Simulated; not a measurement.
A crystal relaxed with r2SCAN in a plane-wave code has space group I-42m (No. 121) and a = 6.167 Å, c = 12.334 Å.

```
atom  site       x       y       z
  Al    4d  0.0000  0.5000  0.2500
  Sb    8i  0.2510  0.7490  0.3753
  Al    2b  0.5000  0.5000  0.0000
  Xx    2a  0.0000  0.0000  0.0000
```

r2SCAN gives an indirect gap of 1.13 eV, from Γ to X; the least direct gap is 1.35 eV at Γ. With HSE06 the valence top lies at Γ and the conduction bottom at X, 1.43 eV higher; the smallest vertical gap, at Γ, is 1.64 eV. The PBE gap is indirect, 0.81 eV (Γ to X), below the direct gap of 0.96 eV at Γ. Meshes: r2SCAN 6×6×6, HSE06 4×4×4, PBE 6×6×6.

Task: Which element is Xx?
A. In
B. B
C. Tl
D. Ga

Result: D. Xx is Ga: Al3GaSb4 as one 8-atom ordering (I-42m) on the zincblende lattice. Around Al lie 4 Sb at 2.67 Å; around Sb lie 1 Ga at 2.66 Å and 3 Al at 2.67–2.68 Å; around Al lie 4 Sb at 2.68 Å; around Ga lie 4 Sb at 2.66 Å.

All values are calculated for a non-magnetic cell, which may be hypothetical.

No spin-orbit coupling is included; it can move band edges with weight on the heavy atoms by tenths of an eV.

Run times: 6 timed runs behind this (inputs of 8 atoms) took 23 s to 4.6 min of wall time each (median 55 s), on 4 threads of Arm Neoverse V1. Among them: r2SCAN single point, 23 s; PBE band structure, 23 s; r2SCAN relaxation, 81 s; HSE06 single point, 4.5 min. This isn't a like-for-like benchmark. The hosts were shared with other jobs. The program was a development build.
